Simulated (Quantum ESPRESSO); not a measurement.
# ZrB (Pmm2) in Quantum ESPRESSO: equation of state

Aim: energy against volume of ZrB in PBE, for its equilibrium volume and stiffness.

Program: Quantum ESPRESSO 7.5. These are calculated values, not measurements. Logs are shortened: lines on timing, memory, paths and dates and some standing lists are left out, and cuts for length are marked.

### Step 1. The structure

The structure is orthorhombic, space group Pmm2 (No. 25). The conventional cell has a = 3.306 Å, b = 3.355 Å, c = 2.943 Å, α = 90.00°, β = 90.00°, γ = 90.00°. Zr (site symmetry mm2) is surrounded by 8 B at 2.60 to 2.99 Å and 2 Zr at 2.94 Å. B (site symmetry mm2) has 8 Zr at 2.60 to 2.99 Å and 2 B at 2.94 Å as nearest neighbours.

The cell was built by a generator and needn't be a form met in nature.

### Step 2. Single point, PBE, 15.34 Å³/atom

pw.in reads:

```
&CONTROL
  calculation = 'scf'
  prefix = 'pwscf'
  outdir = './tmp'
  pseudo_dir = './pseudo'
  tprnfor = .true.
  tstress = .true.
  disk_io = 'nowf'
/
&SYSTEM
  ibrav = 0
  nat = 2
  ntyp = 2
  ecutwfc = 55
  ecutrho = 440
  nbnd = 13
  occupations = 'smearing'
  smearing = 'fd'
  degauss = 0.00367493
/
&ELECTRONS
  conv_thr = 4d-10
  electron_maxstep = 120
  mixing_beta = 0.5
/
ATOMIC_SPECIES
Zr    91.2240 Zr_pbe_v1.uspp.F.UPF
B     10.8100 b_pbe_v1.4.uspp.F.UPF
CELL_PARAMETERS angstrom
   3.2387936885    0.0000000000    0.0000000000
   0.0000000000    3.2863565124    0.0000000000
   0.0000000000    0.0000000000    2.8832575144
ATOMIC_POSITIONS crystal
Zr     0.0000000000    0.5000000000    0.1430201400
B      0.5000000000    0.0000000000    0.7684669200
K_POINTS automatic
8 8 9 0 0 0
```

Potentials or basis: SSSP 1.3 efficiency PBE.

Started as:

```
$ OMP_NUM_THREADS=1 pw.x -in pw.in > pw.out
```

pw.out:

```text
This program is part of the open-source Quantum ESPRESSO suite
     for quantum simulation of materials; please cite
[... 9 lines left out ...]
     --------------------
     sticks:   dense  smooth     PW     G-vecs:    dense   smooth      PW
     Sum        1333     669    213                32333    11421    2027

     Using Slab Decomposition

     bravais-lattice index     =            0
     lattice parameter (alat)  =       6.1204  a.u.
     unit-cell volume          =     207.0990 (a.u.)^3
     number of atoms/cell      =            2
     number of atomic types    =            2
     number of electrons       =        15.00
     number of Kohn-Sham states=           13
     kinetic-energy cutoff     =      55.0000  Ry
     charge density cutoff     =     440.0000  Ry
     scf convergence threshold =      4.0E-10
     mixing beta               =       0.5000
     number of iterations used =            8  plain     mixing
     Exchange-correlation=  SLA  PW   PBX  PBC
                           (   1   4   3   4   0   0   0)

     celldm(1)=   6.120433  celldm(2)=   0.000000  celldm(3)=   0.000000
     celldm(4)=   0.000000  celldm(5)=   0.000000  celldm(6)=   0.000000

     crystal axes: (cart. coord. in units of alat)
               a(1) = (   1.000000   0.000000   0.000000 )
               a(2) = (   0.000000   1.014685   0.000000 )
               a(3) = (   0.000000   0.000000   0.890226 )

     reciprocal axes: (cart. coord. in units 2 pi/alat)
               b(1) = (  1.000000  0.000000  0.000000 )
               b(2) = (  0.000000  0.985527  0.000000 )
               b(3) = (  0.000000  0.000000  1.123311 )

     PseudoPot. # 1 for Zr read from file:
     Zr_pbe_v1.uspp.F.UPF
     Pseudo is Ultrasoft + core correction, Zval = 12.0
     Generated by new atomic code, or converted to UPF format
     Using radial grid of  887 points,  6 beta functions with:
                l(1) =   0
                l(2) =   0
                l(3) =   1
                l(4) =   1
                l(5) =   2
                l(6) =   2
     Q(r) pseudized with  6 coefficients,  rinner =    1.200   1.200   1.200
                                                       1.200   1.200

     PseudoPot. # 2 for B  read from file:
     b_pbe_v1.4.uspp.F.UPF
     Pseudo is Ultrasoft + core correction, Zval =  3.0
     Generated by new atomic code, or converted to UPF format
     Using radial grid of  781 points,  4 beta functions with:
                l(1) =   0
                l(2) =   0
                l(3) =   1
                l(4) =   1
     Q(r) pseudized with  8 coefficients,  rinner =    1.100   1.100   1.100

     atomic species   valence    mass     pseudopotential
     Zr               12.00    91.22400     Zr( 1.00)
     B                 3.00    10.81000     B ( 1.00)

      4 Sym. Ops. (no inversion) found

   Cartesian axes

     site n.     atom                  positions (alat units)
         1        Zr     tau(   1) = (   0.0000000   0.5073427   0.1273202  )
         2        B      tau(   2) = (   0.5000000   0.0000000   0.6841090  )

     number of k points=   125  Fermi-Dirac smearing, width (Ry)=  0.0037

     Number of k-points >= 100: set verbosity='high' to print them.

     Dense  grid:    32333 G-vectors     FFT dimensions: (  45,  45,  40)

     Smooth grid:    11421 G-vectors     FFT dimensions: (  30,  30,  25)

     Initial potential from superposition of free atoms

     starting charge      14.9976, renormalised to      15.0000

     negative rho (up, down):  6.055E-02 0.000E+00
     Starting wfcs are   17 randomized atomic wfcs

     Self-consistent Calculation

     iteration #  1     ecut=    55.00 Ry     beta= 0.50
     Davidson diagonalization with overlap
     ethr =  1.00E-02,  avg # of iterations =  2.0

     negative rho (up, down):  6.129E-02 0.000E+00

     total energy              =    -105.46258015 Ry
     estimated scf accuracy    <       0.15151187 Ry

     iteration #  2     ecut=    55.00 Ry     beta= 0.50
     Davidson diagonalization with overlap
     ethr =  1.01E-03,  avg # of iterations =  2.0

     negative rho (up, down):  6.145E-02 0.000E+00

     total energy              =    -105.50854321 Ry
     estimated scf accuracy    <       0.09510848 Ry

     iteration #  3     ecut=    55.00 Ry     beta= 0.50
     Davidson diagonalization with overlap
     ethr =  6.34E-04,  avg # of iterations =  1.1

     negative rho (up, down):  6.182E-02 0.000E+00

     total energy              =    -105.52129257 Ry
     estimated scf accuracy    <       0.00284073 Ry

     iteration #  4     ecut=    55.00 Ry     beta= 0.50
     Davidson diagonalization with overlap
     ethr =  1.89E-05,  avg # of iterations =  2.2

     negative rho (up, down):  6.186E-02 0.000E+00

     total energy              =    -105.52184682 Ry
     estimated scf accuracy    <       0.00056970 Ry

     iteration #  5     ecut=    55.00 Ry     beta= 0.50
     Davidson diagonalization with overlap
     ethr =  3.80E-06,  avg # of iterations =  1.1

     negative rho (up, down):  6.189E-02 0.000E+00

     total energy              =    -105.52195157 Ry
     estimated scf accuracy    <       0.00001734 Ry

     iteration #  6     ecut=    55.00 Ry     beta= 0.50
     Davidson diagonalization with overlap
     ethr =  1.16E-07,  avg # of iterations =  2.0

     negative rho (up, down):  6.188E-02 0.000E+00

     total energy              =    -105.52195307 Ry
     estimated scf accuracy    <       0.00000063 Ry

     iteration #  7     ecut=    55.00 Ry     beta= 0.50
     Davidson diagonalization with overlap
     ethr =  4.18E-09,  avg # of iterations =  2.2

     negative rho (up, down):  6.187E-02 0.000E+00

     total energy              =    -105.52195320 Ry
     estimated scf accuracy    <       0.00000007 Ry

     iteration #  8     ecut=    55.00 Ry     beta= 0.50
     Davidson diagonalization with overlap
     ethr =  4.91E-10,  avg # of iterations =  2.0

     negative rho (up, down):  6.187E-02 0.000E+00

     total energy              =    -105.52195322 Ry
     estimated scf accuracy    <          6.9E-10 Ry

     iteration #  9     ecut=    55.00 Ry     beta= 0.50
     Davidson diagonalization with overlap
     ethr =  4.59E-12,  avg # of iterations =  3.9

     negative rho (up, down):  6.187E-02 0.000E+00

     total energy              =    -105.52195322 Ry
     estimated scf accuracy    <          7.1E-10 Ry

     iteration # 10     ecut=    55.00 Ry     beta= 0.50
     Davidson diagonalization with overlap
     ethr =  4.59E-12,  avg # of iterations =  1.8

     negative rho (up, down):  6.187E-02 0.000E+00

     End of self-consistent calculation

     Number of k-points >= 100: set verbosity='high' to print the bands.

     the Fermi energy is    12.7984 ev

!    total energy              =    -105.52195322 Ry
     estimated scf accuracy    <          6.6E-12 Ry
     smearing contrib. (-TS)   =      -0.00106497 Ry
     internal energy E=F+TS    =    -105.52088825 Ry

     The total energy is F=E-TS. E is the sum of the following terms:
     one-electron contribution =     -17.02692776 Ry
     hartree contribution      =      14.80781907 Ry
     xc contribution           =     -20.61357203 Ry
     ewald contribution        =     -82.68820753 Ry

     convergence has been achieved in  10 iterations

     negative rho (up, down):  6.187E-02 0.000E+00

     Forces acting on atoms (cartesian axes, Ry/au):

     atom    1 type  1   force =     0.00000000    0.00000000    0.01644833
     atom    2 type  2   force =     0.00000000    0.00000000   -0.01644833

     Total force =     0.023261     Total SCF correction =     0.000000

     Computing stress (Cartesian axis) and pressure

     negative rho (up, down):  6.187E-02 0.000E+00
          total   stress  (Ry/bohr**3)                   (kbar)     P=     -105.10
  -0.00069613   0.00000000   0.00000000         -102.40        0.00        0.00
   0.00000000  -0.00061062   0.00000000            0.00      -89.83        0.00
   0.00000000   0.00000000  -0.00083662            0.00        0.00     -123.07

=------------------------------------------------------------------------------=
   JOB DONE.
=------------------------------------------------------------------------------=
```

It took 29 s on 1 thread of Arm Neoverse V2, shared host; peak memory 0.18 GiB.

Results:

| Quantity | Value |
| --- | --- |
| Free energy | -1435.6993 eV |
| Pressure | -10.5 GPa |
| Largest force | 0.423 eV/Å |
| Band gap on the k mesh | none (metal or under the smearing width) |

### Step 3. Single point, PBE, 15.67 Å³/atom

pw.in, as its differences from that of step 2:

```diff
@@ -29,5 +29,5 @@
 CELL_PARAMETERS angstrom
-   3.2387936885    0.0000000000    0.0000000000
-   0.0000000000    3.2863565124    0.0000000000
-   0.0000000000    0.0000000000    2.8832575144
+   3.2616028462    0.0000000000    0.0000000000
+   0.0000000000    3.3095006306    0.0000000000
+   0.0000000000    0.0000000000    2.9035628137
 ATOMIC_POSITIONS crystal
```

Potentials or basis: SSSP 1.3 efficiency PBE.

Started as:

```
$ OMP_NUM_THREADS=1 pw.x -in pw.in > pw.out
```

Wall time 29 s (1 thread of Arm Neoverse V2, shared host); peak memory 0.18 GiB.

Results (log left out):

| Item | Value |
| --- | --- |
| Free energy | -1435.6522 eV |
| Pressure | -12.6 GPa |
| Largest force | 0.345 eV/Å |
| Band gap on the k mesh | none (metal or under the smearing width) |

### Step 4. Single point, PBE, 16.00 Å³/atom

pw.in, as its differences from that of step 3:

```diff
@@ -29,5 +29,5 @@
 CELL_PARAMETERS angstrom
-   3.2616028462    0.0000000000    0.0000000000
-   0.0000000000    3.3095006306    0.0000000000
-   0.0000000000    0.0000000000    2.9035628137
+   3.2840973698    0.0000000000    0.0000000000
+   0.0000000000    3.3323254942    0.0000000000
+   0.0000000000    0.0000000000    2.9235880177
 ATOMIC_POSITIONS crystal
```

Started as:

```
$ OMP_NUM_THREADS=1 pw.x -in pw.in > pw.out
```

Run time: 33 s. Hardware: 1 thread of Arm Neoverse V2, shared host; peak memory 0.19 GiB.

The run converged. Its results:

```yaml
Free_energy: -1435.5970 eV
Pressure: -14.5 GPa
Largest_force: 0.272 eV/Å
Band_gap_on_the_k_mesh: none (metal or under the smearing width)
```

### Step 5. Single point, PBE, 16.32 Å³/atom

pw.in, as its differences from that of step 4:

```diff
@@ -29,5 +29,5 @@
 CELL_PARAMETERS angstrom
-   3.2840973698    0.0000000000    0.0000000000
-   0.0000000000    3.3323254942    0.0000000000
-   0.0000000000    0.0000000000    2.9235880177
+   3.3062878900    0.0000000000    0.0000000000
+   0.0000000000    3.3548418900    0.0000000000
+   0.0000000000    0.0000000000    2.9433425900
 ATOMIC_POSITIONS crystal
```

Started as:

```
$ OMP_NUM_THREADS=1 pw.x -in pw.in > pw.out
```

Run time: 33 s. Hardware: 1 thread of Arm Neoverse V2, shared host; peak memory 0.19 GiB.

The run converged. Its results:

- Free energy: -1435.5344 eV
- Pressure: -16.2 GPa
- Largest force: 0.202 eV/Å
- Band gap on the k mesh: none (metal or under the smearing width)

### Step 6. Single point, PBE, 16.65 Å³/atom

pw.in, as its differences from that of step 5:

```diff
@@ -29,5 +29,5 @@
 CELL_PARAMETERS angstrom
-   3.3062878900    0.0000000000    0.0000000000
-   0.0000000000    3.3548418900    0.0000000000
-   0.0000000000    0.0000000000    2.9433425900
+   3.3281844744    0.0000000000    0.0000000000
+   0.0000000000    3.3770600335    0.0000000000
+   0.0000000000    0.0000000000    2.9628354931
 ATOMIC_POSITIONS crystal
```

Potentials or basis: SSSP 1.3 efficiency PBE.

Started as:

```
$ OMP_NUM_THREADS=1 pw.x -in pw.in > pw.out
```

Run time: 31 s. Hardware: 1 thread of Arm Neoverse V2, shared host; peak memory 0.2 GiB.

The run converged. Its results:

- Free energy: -1435.4653 eV
- Pressure: -17.7 GPa
- Largest force: 0.137 eV/Å
- Band gap on the k mesh: none (metal or under the smearing width)

### Step 7. Single point, PBE, 16.98 Å³/atom

pw.in, as its differences from that of step 6:

```diff
@@ -29,5 +29,5 @@
 CELL_PARAMETERS angstrom
-   3.3281844744    0.0000000000    0.0000000000
-   0.0000000000    3.3770600335    0.0000000000
-   0.0000000000    0.0000000000    2.9628354931
+   3.3497966675    0.0000000000    0.0000000000
+   0.0000000000    3.3989896092    0.0000000000
+   0.0000000000    0.0000000000    2.9820752237
 ATOMIC_POSITIONS crystal
```

Started as:

```
$ OMP_NUM_THREADS=1 pw.x -in pw.in > pw.out
```

Run time: 32 s. Hardware: 1 thread of Arm Neoverse V2, shared host; peak memory 0.2 GiB.

Results (log left out):

```yaml
Free_energy: -1435.3904 eV
Pressure: -19.1 GPa
Largest_force: 0.076 eV/Å
Band_gap_on_the_k_mesh: none (metal or under the smearing width)
```

[end of part 1 of 2]
